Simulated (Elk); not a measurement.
Structure and magnetism of virtual metals along a row

Elk 11.2.3 (with local patches), all-electron APW+lo under LDA, scalar-relativistic bands without spin–orbit coupling, R·Kmax = 7.5, k spacing 0.17 Å⁻¹, smearing 0.05 to 0.08 eV. Each row is a metal of one kind of atom with the nuclear charge Z (fractional values are virtual atoms), in bcc, fcc and hcp (c/a = 1.62) at the volume given, which was set and not relaxed, so trends mix Z with V. N(EF) comes from the interpolated density of states. Between Z = 23.5 and 28.9 each structure takes the lower of its ferromagnetic and non-magnetic solutions, and antiferromagnetic order, which Cr and Mn prefer, wasn't tried; elsewhere spin is left out. Energies are extrapolated to zero smearing and carry up to 10 meV/atom of mesh noise.

```csv
Z,V (Å³/atom),fcc − bcc (meV/atom),hcp − bcc (meV/atom),moment bcc (μB),moment fcc (μB),N(EF) bcc (states/eV),sphere radius (bohr)
22.24,17.28,-4,-23,–,–,2.41,2.53
27.33,10.86,?,-180,?,?,2.01,2.17
28.77,10.30,-52,-35,0.00,0.00,0.33,2.13
29.70,14.19,-1,-31,–,–,0.20,2.37
31.31,19.00,-10,4,–,–,0.44,2.60
31.95,19.00,-14,-9,–,–,0.52,2.60
```

Task: Give the missing entry: row "27.33", column "moment bcc (μB)".

Result: 1.34.

Task: Give the missing entry: row "27.33", column "fcc − bcc (meV/atom)".

Result: -159.

Task: Fill in "moment fcc (μB)" for the row "27.33".

Result: 1.29.

Cost: 24 timed runs behind this took 19 s to 14 min of wall time each (median 42 s), on one thread of Arm Neoverse N1. Launch command: `OMP_NUM_THREADS=1 elk`. The hosts were shared with other jobs, which can slow a run.
